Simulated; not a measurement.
# Two self-consistent states of TiSe, blende type

Aim: solve TiSe, blende type (a known structure type filled with other elements, at an estimated volume) from each of its saved states, at one geometry and mesh, and see which is lowest and how they differ.

Program: an electronic-structure code. Level of theory: DFT, r2SCAN, plane waves, PAW. These are calculated values, not measurements.

## 1. The structure

The structure is cubic, space group F-43m (No. 216). Conventional cell: a = 5.888 Å, b = 5.888 Å, c = 5.888 Å, α = 90.00°, β = 90.00°, γ = 90.00°. Ti (site symmetry -43m) is surrounded by 4 Se at 2.55 Å. Around Se (site symmetry -43m) lie 4 Ti at 2.55 Å.

Structure file:

```
Ti Se
1.0
     2.94421    2.94421    0.00000
    -2.94421    2.94421    0.00000
     0.00000    0.00000    5.88842
Ti Se
2 2
Cartesian
  0.0000 0.0000 0.0000
  0.0000 2.9442 2.9442
  1.4721 1.4721 1.4721
  -1.4721 1.4721 4.4163
```

The states: A, Ti1 up, Ti2 down (collinear spin); B, Ti1 up, Ti2 up (collinear spin). Each run reads its own saved solution as saved_state.

## 2. Run from state A

input.yaml reads:

```yaml
crystal:
  lattice:
    - [2.94421033, 2.94421033, 0.0]
    - [-2.94421033, 2.94421033, 0.0]
    - [0.0, 0.0, 5.88842066]
  atoms:
    - { symbol: Ti, position: [0.0, 0.0, 0.0], spin: 2.0 }
    - { symbol: Ti, position: [0.5, 0.5, 0.5], spin: -2.0 }
    - { symbol: Se, position: [0.5, 0.0, 0.25] }
    - { symbol: Se, position: [0.0, 0.5, 0.75] }
kpoints:
  mp_grid: { grid: [6, 6, 4], shift: [0, 0, 0] }
magnetization:
  spin_polarized: true
scf:
  occupations: { method: fermi_dirac }
  lower_state_search: "off"
  max_iter: 200
hamiltonian:
  pseudopotentials: { kind: paw }
  xc: r2scan
basis:
  ecutwfc: 500
  fft_grid_basis: typed
output:
  forces: true
  stress: true
  eigenvalues: true
  bader: true
  populations: true
  elf: true
  write_potential: true
  volumetric_format: npy
  dos:
    e_range: [-12, 8]
    de: 0.05
    projected: { site_lists: { Se: [Se], Ti: [Ti] } }
checkpoint:
  read: saved_state
```

Output:

```text
Warning: RAYON_NUM_THREADS=1 ignored (pool sized by the plan → 1); use --threads N
Engine: dft, aarch64-unknown-linux-gnu
Pseudopotentials: kind: paw
Pseudopotential: Ti, paw, valence charge 12, recommended cutoff 500 eV (meta_gga), Ti.paw
Pseudopotential: Se, paw, valence charge 16, recommended cutoff 500 eV (meta_gga), Se.paw
Functional definition: r2SCAN
  parameter k0 = 0.174
  parameter k1 = 0.065
  parameter a1 = 4.9479
  exchange = r2scan_x(k0 = k0, k1 = k1, a1 = a1)
  correlation = r2scan_c
Crystal: 4 atoms, lattice volume = 102.086 Å³
Basis set: ecut = 500 eV, 2589 PW (Γ), exchange–correlation on 128×128×180 points (64 copies of the dense FFT grid, shifted against one another)
Bands: 36, of which v1, the nominal top of the filled ones, is band 28 counted from 1 (27 counted from 0)
Symmetry: 8 space group operations
Space group: P-4m2 (ITA 115), of the structure as read, at distance tolerance 4.7e-5 Å
Magnetic group: BNS 115.290 (UNI 950), of the structure as read, at distance tolerance 4.7e-5 Å
k-points: 30 of 144 (time reversal used)
Non-local potential: Ti, projectors of the file, l = 0: 3, l = 1: 2, l = 2: 3, l = 3: 1
Non-local potential: Se, projectors of the file, l = 0: 2, l = 1: 2, l = 2: 3, l = 3: 1
PAW form: soft (Blöchl's): semilocal exchange-correlation on the pseudo side does not see the compensation charge
PAW frozen core: Ti, regenerated for the run's functional (the file was generated under x = pbe(κ = 0.804, μ = 0.2195149727645171), c = pbe(β = 0.06672455060314922))
PAW frozen core: Se, regenerated for the run's functional (the file was generated under x = pbe(κ = 0.804, μ = 0.2195149727645171), c = pbe(β = 0.06672455060314922))
PAW one-centre angular grid: Ti, 590 points (default); XC on 160 Gauss nodes
PAW one-centre angular grid: Se, 590 points (default); XC on 160 Gauss nodes
Initial density: read from a saved state, or passed on in memory by an earlier SCF of this step, an earlier step, the calling program or the single point that the run made first
Starting moments: Σ|m| = 4 μB on 2 of 4 sites; this step starts from the density that it was given
Initial wavefunctions: pseudopotential atomic-orbital guess
Functional: x = r2scan, c = r2scan; τ floored in thin density (d = 2e-4 eV/Å³)
the translation (0.5, 0.5, 0.5) carries every atom to within crystal.symmetry.tolerance of an atom of its element with the starting moment reversed, but both spin channels are solved: the run starts from a saved state that isn't shown to keep it, or this solve from the single point that its walk made first
iter 1 solved again at ethr=2.46e-6 eV; its pass at ethr=3.10e-3 eV (dr2=1.38e-3 eV) is discarded
SCF iter   1: F=-15968.318576 eV  HF=-15968.216215 eV  |F-HF|=1.02e-1  |Δ(HF+E_count)|=         —  Δρ=2.31e-3 (↑2.31e-3 ↓2.31e-3)  dr2=1.32e-3  dr2_τ=1.61e-3  dr2_m=1.51e-3  M=0.000 μB ∫|m|=3.194 μB  β_m=0.30  ethr=2.46e-6  ⟨swp⟩=2.4  Hψ=11977  notcnv=0
preconditioner: auto → Kerker (q_TF=auto, 2.468 Å⁻¹)  [metal: Δε(μ)=0.004 eV  Ē_g=7.388 eV  σ=0.100 eV  W_gap=0.01  n_scr=28 (ndim 8)  ℏωp=16.4 eV  f_vac=0.052  D(μ)=5.21/eV (n_scr^D=48)]
spin=Collinear: Kerker preconditioning applied to the charge; magnetization (m = ρ↑ − ρ↓) channel mixes plain (no charge-response kernel on spin).
SCF iter   2: F=-15968.325936 eV  HF=-15968.301635 eV  |F-HF|=2.43e-2  |Δ(HF+E_count)|=   8.54e-2  Δρ=1.71e-3 (↑1.71e-3 ↓1.71e-3)  dr2=7.24e-4  dr2_τ=5.33e-4  dr2_m=8.29e-4  M=-0.000 μB ∫|m|=3.208 μB  β_m=1.00  ethr=2.37e-6  ⟨swp⟩=2.7  Hψ=4627  notcnv=0  κ⁻¹=1.0e0(r=1)
SCF iter   3: F=-15968.327469 eV  HF=-15968.322581 eV  |F-HF|=4.89e-3  |Δ(HF+E_count)|=   2.09e-2  Δρ=1.06e-3 (↑1.06e-3 ↓1.06e-3)  dr2=5.10e-4  dr2_τ=1.67e-4  dr2_m=4.78e-5  M=-0.000 μB ∫|m|=3.212 μB  β_m=1.00  ethr=1.29e-6  ⟨swp⟩=2.0  Hψ=4552  notcnv=0  κ⁻¹=6.9e-2(r=2)
SCF iter   4: F=-15968.327882 eV  HF=-15968.327509 eV  |F-HF|=3.73e-4  |Δ(HF+E_count)|=   4.93e-3  Δρ=3.20e-4 (↑3.16e-4 ↓3.20e-4)  dr2=8.35e-5  dr2_τ=1.18e-5  dr2_m=1.01e-5  M=-0.000 μB ∫|m|=3.215 μB  β_m=1.00  ethr=9.10e-7  ⟨swp⟩=2.0  Hψ=4172  notcnv=0  κ⁻¹=2.7e-2(r=3)
SCF iter   5: F=-15968.327955 eV  HF=-15968.327849 eV  |F-HF|=1.06e-4  |Δ(HF+E_count)|=   3.40e-4  Δρ=1.71e-4 (↑1.71e-4 ↓1.65e-4)  dr2=4.37e-5  dr2_τ=1.28e-6  dr2_m=6.97e-6  M=0.000 μB ∫|m|=3.218 μB  β_m=1.00  ethr=1.49e-7  ⟨swp⟩=2.0  Hψ=3827  notcnv=0  κ⁻¹=1.2e-2(r=4)
SCF iter   6: F=-15968.327989 eV  HF=-15968.327935 eV  |F-HF|=5.39e-5  |Δ(HF+E_count)|=   8.60e-5  Δρ=1.27e-4 (↑1.02e-4 ↓1.27e-4)  dr2=2.48e-5  dr2_τ=4.03e-7  dr2_m=5.66e-6  M=-0.001 μB ∫|m|=3.221 μB  β_m=1.00  ethr=7.80e-8  ⟨swp⟩=2.0  Hψ=3151  notcnv=0  κ⁻¹=7.6e-3(r=5)
SCF iter   7: F=-15968.328010 eV  HF=-15968.327968 eV  |F-HF|=4.18e-5  |Δ(HF+E_count)|=   3.32e-5  Δρ=9.45e-5 (↑9.25e-5 ↓9.45e-5)  dr2=1.81e-5  dr2_τ=2.36e-7  dr2_m=3.50e-6  M=-0.000 μB ∫|m|=3.223 μB  β_m=1.00  ethr=4.43e-8  ⟨swp⟩=2.0  Hψ=3145  notcnv=0  κ⁻¹=2.5e-4(r=6)
SCF iter   8: F=-15968.328027 eV  HF=-15968.327992 eV  |F-HF|=3.44e-5  |Δ(HF+E_count)|=   2.37e-5  Δρ=5.26e-5 (↑5.26e-5 ↓3.86e-5)  dr2=3.00e-6  dr2_τ=1.26e-7  dr2_m=1.48e-6  M=0.000 μB ∫|m|=3.224 μB  β_m=1.00  ethr=3.24e-8  ⟨swp⟩=2.0  Hψ=3915  notcnv=0  κ⁻¹=3.2e-5(r=7)
SCF iter   9: F=-15968.328031 eV  HF=-15968.328011 eV  |F-HF|=1.98e-5  |Δ(HF+E_count)|=   1.90e-5  Δρ=9.77e-5 (↑7.25e-5 ↓9.77e-5)  dr2=1.52e-5  dr2_τ=2.26e-7  dr2_m=2.42e-6  M=-0.001 μB ∫|m|=3.225 μB  β_m=0.30  ethr=5.35e-9  ⟨swp⟩=2.0  Hψ=3896  notcnv=0
Mixer restart at iter 9: flushing history
spin-set hold released at iteration 9 (settled: charge residual and site-moment steps within their bounds): the magnetisation degrees of freedom join the quasi-Newton model from the next iteration; the mixer history was flushed
SCF iter  10: F=-15968.328037 eV  HF=-15968.328024 eV  |F-HF|=1.33e-5  |Δ(HF+E_count)|=   1.26e-5  Δρ=8.55e-5 (↑8.55e-5 ↓7.28e-5)  dr2=1.08e-5  dr2_τ=1.18e-7  dr2_m=2.29e-6  M=0.000 μB ∫|m|=3.226 μB  β_m=0.30  ethr=5.35e-9  ⟨swp⟩=2.0  Hψ=3821  notcnv=0  κ⁻¹=1.0e0(r=1)
SCF iter  11: F=-15968.328041 eV  HF=-15968.328031 eV  |F-HF|=9.49e-6  |Δ(HF+E_count)|=   7.40e-6  Δρ=7.87e-5 (↑7.11e-5 ↓7.87e-5)  dr2=8.60e-6  dr2_τ=8.73e-8  dr2_m=2.20e-6  M=-0.000 μB ∫|m|=3.226 μB  β_m=0.30  ethr=5.35e-9  ⟨swp⟩=2.0  Hψ=2692  notcnv=0  κ⁻¹=8.3e-2(r=2)
SCF iter  12: F=-15968.328049 eV  HF=-15968.328046 eV  |F-HF|=2.38e-6  |Δ(HF+E_count)|=   1.51e-5  Δρ=6.13e-5 (↑6.13e-5 ↓6.07e-5)  dr2=4.69e-6  dr2_τ=5.27e-8  dr2_m=1.68e-6  M=0.000 μB ∫|m|=3.228 μB  β_m=0.30  ethr=5.35e-9  ⟨swp⟩=2.0  Hψ=3922  notcnv=0  κ⁻¹=8.0e-3(r=3)
SCF iter  13: F=-15968.328053 eV  HF=-15968.328047 eV  |F-HF|=7.00e-6  |Δ(HF+E_count)|=   3.09e-7  Δρ=2.08e-5 (↑2.08e-5 ↓2.04e-5)  dr2=6.25e-7  dr2_τ=1.60e-8  dr2_m=2.00e-7  M=0.000 μB ∫|m|=3.231 μB  β_m=0.31  ethr=5.35e-9  ⟨swp⟩=2.0  Hψ=3928  notcnv=0  κ⁻¹=2.7e-3(r=4)
SCF iter  14: F=-15968.328053 eV  HF=-15968.328049 eV  |F-HF|=4.49e-6  |Δ(HF+E_count)|=   2.01e-6  Δρ=1.48e-5 (↑1.40e-5 ↓1.48e-5)  dr2=2.36e-7  dr2_τ=1.22e-8  dr2_m=2.84e-8  M=0.000 μB ∫|m|=3.232 μB  β_m=0.30  ethr=1.12e-9  ⟨swp⟩=2.0  Hψ=3924  notcnv=0  κ⁻¹=2.2e-3(r=5)
iter 15 did not close the SCF: its close was put off for a magnetic moment that had not settled (scf_convergence_deferred on its scf_iter line)
SCF iter  15: F=-15968.328054 eV  HF=-15968.328054 eV  |F-HF|=1.13e-7  |Δ(HF+E_count)|=   5.36e-6  Δρ=8.01e-6 (↑8.00e-6 ↓8.01e-6)  dr2=8.49e-8  dr2_τ=1.94e-9  dr2_m=3.25e-8  M=0.000 μB ∫|m|=3.231 μB  β_m=0.30  ethr=1.79e-10  ⟨swp⟩=5.8  Hψ=13356  notcnv=0  κ⁻¹=2.6e-4(r=6)
SCF iter  16: F=-15968.328054 eV  HF=-15968.328054 eV  |F-HF|=7.87e-9  |Δ(HF+E_count)|=   1.60e-7  Δρ=1.56e-6 (↑1.53e-6 ↓1.56e-6)  dr2=1.43e-8  dr2_τ=9.31e-11  dr2_m=3.37e-10  M=0.000 μB ∫|m|=3.231 μB  ethr=1.52e-10  ⟨swp⟩=5.1  Hψ=13056  notcnv=0
SCF 1 converged in 16 iterations: F = -15968.328054 eV  dr2 = 1.43e-8
this state was not tested for a lower state beside it, because the mixer in use, unlike msr1, does not test its closes by its own steps (another_mixer; see scf.mixing.algorithm and scf.lower_state_search)
SCF converged after 16 iterations
Magnetization: 0.0000 μB (28.0000 up, 28.0000 down)
Absolute magnetization: 3.2318 μB (∫|ρ↑−ρ↓|, with the PAW one-centre terms)
Spin contamination: 1.4505 ħ² per cell (⟨S²⟩ above its minimum at these occupations)
Per-site moments (μB) at R_I (Å): [(1.213114613593852, 1.051776387694133), (-1.2131118413745725, 1.051776387694133), (-2.1826912213698053e-7, 1.051776387694133), (-2.1826912211720686e-7, 1.051776387694133)]
Free energy (F): -15968.328054 eV
Harris-Foulkes:  -15968.328054 eV  (|F-HF|=7.87e-9)
Internal energy: -15968.157573 eV  (E = F + TS)
E sigma→0 (E₀):  -15968.242813 eV
Entropy (-TS):   -0.170481 eV (-42.620 meV/atom)
Fermi energy:    8.649264 eV
--- Per-component energies (eV) ---
  E_band       = -1258.643602
  E_kinetic    = 785.313212
  E_local      = -7511.386022  (includes V_loc(G=0)·N_el)
  E_nonlocal   = -1167.575933
  E_hartree    = 3517.453047
  E_xc         = -382.300327
  E_vxc        = -476.519971  (∫ρ·V_xc dr)
  E_paw        = -5967.814384  (= ΣΔE_a)
  E_vpaw       = 47.939063  (= ΣTr[D̂ρ^β])
  E_aug_tail   = -0.000248  (compensation charges beyond the density's cutoff)
  E_vtau       = 28.681767  (kinetic-family band-sum trace: ∫τ·v_τ [+ j·A + Jᵃ·Aᵃ] dr)
  E_ewald      = -5237.810463
  E_core_change = -4.036455  (= ΣΔE_core)
  E_smearing   = -0.170481  (= −TS)
  E_closure    = 0.000000  (closes the sum)
  Σ components = -15968.328054   (vs F -15968.328054, Δ=0.00e0)
--- Forces (eV/Å), atoms counted from 1 ---
  atom   1  Ti    -0.00000000    -0.00000000     0.00000000
  atom   2  Ti    -0.00000000     0.00000000     0.00000000
  atom   3  Se     0.00000000    -0.00000000    -0.00000005
  atom   4  Se     0.00000000    -0.00000000     0.00000005
  max |Σ_I F_I| component: 1.39e-17 eV/Å
--- Stress (GPa, compression-positive) ---
        0.118216       0.000000      -0.000000
        0.000000       0.118216      -0.000000
       -0.000000      -0.000000       0.000527
  P = ⅓ Tr σ = 0.0790 GPa (0.790 kbar)
--- Band table (eV; the first three rows and the last of 60) ---
  k-point 0 ↑: bands = ["-51.2815", "-49.7740", "-40.4760", "-40.4760", "-40.4742", "-40.4730", "-40.4715", "-40.4715", "-40.4663", "-40.4663", "-40.4662", "-40.4661", "-26.6250", "-26.5703", "-26.5703", "-25.0880", "-25.0071", "-25.0071", "-6.1634", "-5.4555", "3.1110", "4.7242", "4.7242", "4.7553", "4.9133", "4.9133", "8.3145", "8.3510", "8.4077", "9.9447", "10.2555", "10.2555", "10.5274", "11.0831", "12.4353", "12.4774"]
  k-point 1 ↑: bands = ["-51.2815", "-49.7740", "-40.4760", "-40.4760", "-40.4740", "-40.4732", "-40.4715", "-40.4715", "-40.4662", "-40.4662", "-40.4662", "-40.4662", "-26.6250", "-26.5703", "-26.5703", "-25.0881", "-25.0071", "-25.0071", "-6.0656", "-5.5651", "3.2625", "4.3863", "4.7327", "4.7327", "4.8857", "4.8857", "8.0206", "8.3241", "9.0290", "10.4961", "10.4961", "10.5598", "10.7515", "11.0600", "12.1012", "12.1012"]
  k-point 2 ↑: bands = ["-51.2815", "-49.7740", "-40.4760", "-40.4760", "-40.4736", "-40.4736", "-40.4715", "-40.4715", "-40.4662", "-40.4662", "-40.4662", "-40.4662", "-26.6250", "-26.5703", "-26.5703", "-25.0882", "-25.0071", "-25.0071", "-5.8352", "-5.8073", "3.6498", "3.8080", "4.7461", "4.7461", "4.8534", "4.8534", "7.9564", "8.3339", "9.2985", "10.9154", "10.9154", "11.0369", "11.3333", "11.5643", "11.5643", "11.7123"]
  k-point 29 ↓: bands = ["-51.2809", "-49.7733", "-40.4760", "-40.4749", "-40.4737", "-40.4737", "-40.4714", "-40.4704", "-40.4663", "-40.4663", "-40.4661", "-40.4661", "-26.6211", "-26.5834", "-26.5834", "-25.0833", "-25.0227", "-25.0227", "-5.4548", "-5.4548", "3.7416", "3.7979", "3.8747", "4.1132", "4.7860", "4.7860", "8.3688", "8.3688", "8.6667", "8.7036", "9.4728", "10.5543", "10.5543", "10.7664", "11.1413", "11.8278"]
--- Löwdin populations: 4 sites ---
  site symbol       q [e]    m [muB]
     0     Ti     11.2938     1.6050
     1     Ti     11.2938    -1.6050
     2     Se     16.5805    -0.0000
     3     Se     16.5805    -0.0000
  spilling = 0.004492 (of n_electrons = 56.000000)
--- Bader charges: 4 sites ---
  site symbol  charge [e]  shift [e]    m [muB]
     0     Ti      1.3782     0.0005     1.3988
     1     Ti      1.3782     0.0005    -1.3988
     2     Se     -1.3782     0.0005     0.0000
     3     Se     -1.3782     0.0005     0.0000
  estimated error of the sums over rays = 4.5e-4 e
```

It took 2.5 min on 1 thread of an Arm CPU, shared host; peak memory 0.61 GiB.

## 3. State A: levels and charges

States per cell by energy window, from dos.tsv and pdos.tsv (tetrahedra; eV from the Fermi level):

```
from    to  total    up  down  Se p  Ti d
-6.0  -5.0   3.01  1.50  1.50  2.26  0.28
-5.0  -4.0   3.55  1.77  1.77  2.78  0.50
-4.0  -3.0   5.46  2.72  2.72  4.34  1.02
-3.0  -2.0   0.00  0.00  0.00  0.00  0.00
-2.0  -1.0   0.00  0.00  0.00  0.00  0.00
-1.0   0.0   4.08  2.04  2.04  0.12  3.75
 0.0   1.0   2.69  1.34  1.34  0.15  2.27
 1.0   2.0   4.94  2.47  2.47  0.27  4.20
```

The bands computed are complete only to about 2.4 eV above the Fermi level.

Gathered by element (positive charge: electrons given up): Löwdin charges also hold the electrons that the projection spills.

```
element  atoms  Bader charge (e)  Bader volume (Å³)  Löwdin charge (e)  Bader moment, size (μB)
     Ti      2             +1.38               14.3              +0.71                     1.40
     Se      2             -1.38               36.7              -0.58                     0.00
```

Löwdin charges rest on a small set of atomic orbitals that misses 0.4 % of the electrons, so they need not add up to the cell's charge and can differ from Bader's even in sign.

The main site moments: Ti1 up, Ti2 down.

[end of part 1 of 2]
